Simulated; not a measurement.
**Core-level photoemission in Al5HO8**

Cell: a COD entry (perhaps calculated rather than measured) whose atoms were relaxed with PBE, the cell held; a hole's nearest image is 5.6 Å away.

Space group P6_3mc (No. 186); a = 5.6153, c = 8.8241 Å, γ = 120.00°.

| site | Wyckoff | site symmetry | x | y | z |
| --- | --- | --- | --- | --- | --- |
| Al1 | 6c | .m. | 0.3315 | 0.1657 | 0.1421 |
| Al5 | 2b | 3m. | 0.3333 | 0.6667 | 0.3484 |
| Al7 | 2b | 3m. | 0.6667 | 0.3333 | 0.4606 |
| H11 | 2a | 3m. | 0.0000 | 0.0000 | 0.9106 |
| O13 | 6c | .m. | 0.1658 | 0.8342 | 0.2450 |
| O17 | 6c | .m. | 0.0291 | 0.5145 | 0.5065 |
| O21 | 2a | 3m. | 0.0000 | 0.0000 | 0.5226 |
| O23 | 2b | 3m. | 0.6667 | 0.3333 | 0.2534 |

One atom of each set is listed.

All values are calculated (DFT, PBE, plane waves and PAW, scalar-relativistic, 420 eV cutoff, Γ-centred 4×4×2 k-points, fixed occupations), not measured.

Each value is a total-energy difference between the cell with one core hole and the ground state (ΔSCF), counted from the top of the valence band. The cell with the hole is spin-polarised, as the shell with the hole is left with one unpaired spin. The periodic images are corrected with the calculated ε∞ = 3.21, 3.21, 3.18.

Ground-state potentials at the Al nuclei, against atom 5:

```json
{"atom": "7", "first shell": "4 O at 1.81–1.83 Å; also 3 O at 2.99 Å", "ΔV (V)": "0.27"}
{"atom": "1", "first shell": "6 O at 1.85–1.97 Å", "ΔV (V)": "-0.17"}
{"atom": "5", "first shell": "6 O at 1.87–2.03 Å", "ΔV (V)": "0.00"}
```

Problem. The potential gives the initial-state shift. What are the full Al 2p shifts against atom 5, with the screening of the hole?

Solution. atom 1: 0.20 eV (final-state part 0.37 eV); atom 7: 0.89 eV (final-state part 0.62 eV).

The program doubts some values: the potential far from the hole hasn't levelled off. Shifts between sites are good to a few tenths of an eV; absolute PBE values can be off by an eV or more. Multiplets, satellites and widths aren't calculated.

Run time: the run behind this (28 atoms in its input) needed 3.3 min on one thread of Arm Neoverse V1. The command was `dft run input.yaml --threads 1 --pin off --max-ram 3072MiB --backend cpu --events-out ev --progress --plain --runs-dir out`. The host was shared, so the time is rough. The program was a development build.
